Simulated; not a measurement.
The calculation used DFT PBE, scalar-relativistic, plane waves, PAW. All cells share a 420 eV cutoff and Γ-centred k meshes spaced at most about 0.3 Å⁻¹ (2π included). No spin polarisation.

Temperature and zero-point effects are left out.

Question: Which of these relaxed structures of BeZn5O6 is the lowest in energy?
A.

Space group P-3m1 (No. 164). a = 2.976 Å, b = 2.976 Å, c = 14.829 Å, α = 90.00°, β = 90.00°, γ = 120.00°
| atom | site | symmetry | x | y | z |
| --- | --- | --- | --- | --- | --- |
| Be | 1b | -3m. | 0.0000 | 0.0000 | 0.5000 |
| Zn | 2d | 3m. | 0.3333 | 0.6667 | 0.8276 |
| Zn | 2d | 3m. | 0.6667 | 0.3333 | 0.6553 |
| Zn | 1a | -3m. | 0.0000 | 0.0000 | 0.0000 |
| O | 2c | 3m. | 0.0000 | 0.0000 | 0.7414 |
| O | 2d | 3m. | 0.3333 | 0.6667 | 0.5671 |
| O | 2d | 3m. | 0.3333 | 0.6667 | 0.0862 |

B.

Space group Pmmm (No. 47). a = 2.950 Å, b = 4.293 Å, c = 9.042 Å, α = 90.00°, β = 90.00°, γ = 90.00°
| atom | site | symmetry | x | y | z |
| --- | --- | --- | --- | --- | --- |
| Be | 1a | mmm | 0.0000 | 0.0000 | 0.0000 |
| Zn | 2q | mm2 | 0.0000 | 0.0000 | 0.6747 |
| Zn | 2t | mm2 | 0.5000 | 0.5000 | 0.8413 |
| Zn | 1h | mmm | 0.5000 | 0.5000 | 0.5000 |
| O | 2r | mm2 | 0.0000 | 0.5000 | 0.6696 |
| O | 2s | mm2 | 0.5000 | 0.0000 | 0.8586 |
| O | 1e | mmm | 0.0000 | 0.5000 | 0.0000 |
| O | 1d | mmm | 0.5000 | 0.0000 | 0.5000 |

Answer: A. The other, B, lies 11 meV/atom higher. Counting O atoms around Be and Zn (those within 1.25 times the shortest such distance or 1.15 times the sum of covalent radii, 1.27 where that leaves under three; a plus sign parts nearer from farther groups; the shortest distance is added where it exceeds 1.18 times the sum of covalent radii): A has Be 6 from 2.0 Å, Zn 6; B has Be 4+2 from 2.0 Å, Zn 6. Both come from invented guesses.

Cells relaxed within their symmetry can be saddle points. Some structure types and database cells were kept out of the candidates from the start, so a known form may be missing.
